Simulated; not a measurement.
## CdCAs2 in 4 structures

4 cells of CdCAs2 were relaxed with r2SCAN in a PAW code. The cells were built from prototypes, so some may not be known phases; spin polarisation is off.

- P3m1 ordering on wurtzite (4 atoms, coordination lost): space group P3m1 (No. 156), trigonal; conventional cell a = 3.035 Å, c = 9.248 Å, 18.44 Å³ an atom. Cd has 6 Cd at 3.03 Å and 1 As at 3.09 Å; C has 4 As at 1.98 Å; As has 3 C at 1.98 Å and 1 Cd at 3.09 Å; As has 1 C at 1.98 Å.
- R3m ordering on zincblende (4 atoms, coordination lost): space group R3m (No. 160), trigonal; a = 3.037 Å, c = 27.851 Å in the conventional setting, 18.54 Å³ an atom. Around Cd lie 6 Cd at 3.04 Å and 1 As at 3.16 Å; around C lie 4 As at 1.97–1.98 Å; around As lie 1 C at 1.97 Å; around As lie 3 C at 1.98 Å and 1 Cd at 3.16 Å.
- P-4m2 ordering on zincblende (4 atoms, coordination lost): the symmetry is P-4m2 (No. 115, tetragonal); conventional cell a = 2.998 Å, c = 9.136 Å, 20.52 Å³ an atom. Cd has 8 Cd at 3.00–4.24 Å; As has 2 C at 1.97 Å; C has 4 As at 1.97 Å.
- I-42d ordering on zincblende (8 atoms): it is tetragonal, I-42d (No. 122); conventional cell a = 5.736 Å, c = 9.000 Å, 18.51 Å³ an atom. Cd has 4 As at 2.66 Å; As has 2 C at 2.05 Å and 2 Cd at 2.66 Å; C has 4 As at 2.05 Å.

Energies are counted from the lowest cell, each relaxed with the functional named (k spacing about 0.3 1/Å); gaps are on the r2SCAN cells (d direct, i indirect).

| structure | space group | volume (Å³/atom) | E, r2SCAN (meV/atom) | E, PBE (meV/atom) | gap, PBE (eV) | gap, r2SCAN (eV) |
| --- | --- | --- | --- | --- | --- | --- |
| P3m1 ordering on wurtzite (4 atoms, coordination lost) | P3m1 | 18.44 | 12 | 1 | none (overlap 2.73) | none (overlap 3.02) |
| R3m ordering on zincblende (4 atoms, coordination lost) | R3m | 18.54 | 0 | 0 | none (overlap 2.55) | none (overlap 2.82) |
| P-4m2 ordering on zincblende (4 atoms, coordination lost) | P-4m2 | 20.52 | 35 | 20 | none (overlap 2.61) | none (overlap 2.85) |
| I-42d ordering on zincblende (8 atoms) | I-42d | 18.51 | 82 | 108 | 0.20 d (Γ) | 0.39 d (Γ) |

With r2SCAN the two lowest, R3m ordering on zincblende (4 atoms, coordination lost) and P3m1 ordering on wurtzite (4 atoms, coordination lost), differ by 12 meV an atom, less than the 18 meV that these k meshes can be trusted to. Other structures, not computed here, could lie lower. With PBE the lowest cells aren't resolved.

The runs are scalar-relativistic, without spin-orbit coupling.

Where bands overlap the cell is a metal at that level, and these k meshes limit energies, forces and stress.

Wall-clock times with 4 to 8 atoms in the input: PBE band structure (4 runs), 8.3 to 21 s each; r2SCAN single point (4 runs), 14 to 32 s each; r2SCAN relaxation (4 runs), 38 s to 2.2 min each; PBE relaxation (4 runs), 90 s to 6.6 min each. They ran on 2 threads of AMD EPYC 7R13 (Zen 3), where recorded. Each time covers all that its run computed. Some hosts were shared, and the program was a development build.
